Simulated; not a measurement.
# Energy ranking of CdTeSe₄ structures

All numbers below come from DFT PBE, scalar-relativistic, plane waves, PAW. All cells share a 420 eV cutoff and Γ-centred k meshes spaced at most about 0.3 Å⁻¹ (about 0.25 or finer for metals, 2π included). No spin polarisation.

Formation energies are uncorrected and refer to the elements' standard structures at the same level.

All energies are static (0 K, no zero-point motion). Only the structures computed here compete, so a lower one can exist. These runs have no spin–orbit coupling, which can matter for Te. The reference forms of Se and Te are held partly by dispersion forces, which this level lacks.

Invented guesses were relaxed alike, and ends that match in structure were merged. ΔE counts from the first row. Coordination counts Se or Te atoms around Cd (for each partner element, those within 1.25 times its shortest distance or 1.15 times the sum of covalent radii, where it is the nearest in units of that sum or under 1.3; a plus sign parts groups by distance over the sum of covalent radii; the shortest distance is added where it exceeds 1.18 times the sum of covalent radii). The ends were matched against large subsets of the Crystallography Open Database and the Materials Project, so a missing match doesn't prove that a structure is unreported.

```tsv
#	reached from	type and space group	atoms	Å³/atom	coordination	ΔE (meV/atom)	gap on mesh (eV)	in databases
1	MnFeSi4 type (P4/mmm)	P4/mmm (No. 123)	6	26.8	Cd 8	0	0.00	no match
2	random cell	P6/mmm (No. 191)	6	23.7	Cd 2+6	36	0.00	no match
3	random cell	P6/mmm (No. 191)	6	24.0	Cd 14 from 3.3 Å	247	0.00	no match
4	HoInPt4 type (F-43m)	F-43m (No. 216)	6	23.5	Cd 16 from 3.4 Å	421	0.00	no match
5	random cell	F-43m (No. 216)	6	39.9	Cd 4	633	0.00	no match
```

The lowest: Space group P4/mmm (No. 123), tetragonal, a = 3.828 Å, c = 10.957 Å. Around Cd lie 8 Se at 3.08 Å and 4 Cd at 3.83 Å; Te is surrounded by 8 Se at 3.12 Å and 4 Te at 3.83 Å; Se on its first site is surrounded by 1 Se at 2.45 Å, 1 Se at 2.93 Å and 4 Cd at 3.08 Å; Se on its second site has 1 Se at 2.45 Å, 1 Se at 3.12 Å and 4 Te at 3.12 Å. Its energy over the elements is +0.13 eV/atom. The separate elements lie lower, so it is unstable against them. An observed structure of this formula, if there is one, may be missing.

Space group P4/mmm (No. 123). a = 3.828 Å, b = 3.828 Å, c = 10.957 Å, α = 90.00°, β = 90.00°, γ = 90.00°
```tsv
atom	site	symmetry	x	y	z
Cd	1b	4/mmm	0.0000	0.0000	0.5000
Te	1a	4/mmm	0.0000	0.0000	0.0000
Se	2h	4mm	0.5000	0.5000	0.3661
Se	2h	4mm	0.5000	0.5000	0.8575
```

The second: Space group P6/mmm (No. 191), hexagonal, a = 5.388 Å, c = 5.656 Å. Cd has 2 Te at 2.83 Å and 6 Se at 3.11 Å; Te has 2 Cd at 2.83 Å and 6 Se at 3.11 Å; Se on its first site has 2 Se at 2.83 Å, 3 Se at 3.11 Å and 3 Cd at 3.11 Å; Se on its second site is surrounded by 2 Se at 2.83 Å, 3 Se at 3.11 Å and 3 Te at 3.11 Å. Counting Se or Te atoms around Cd, the first has Cd 8 and the second has Cd 2+6. The first holds Se–Se pairs (shortest 2.45 Å); in the second the shortest Se–Se distance is 2.83 Å, near bonding range too. Cells relaxed within their symmetry can be saddle points. Some types were kept out of the candidates beforehand, so the set may lack a known form.
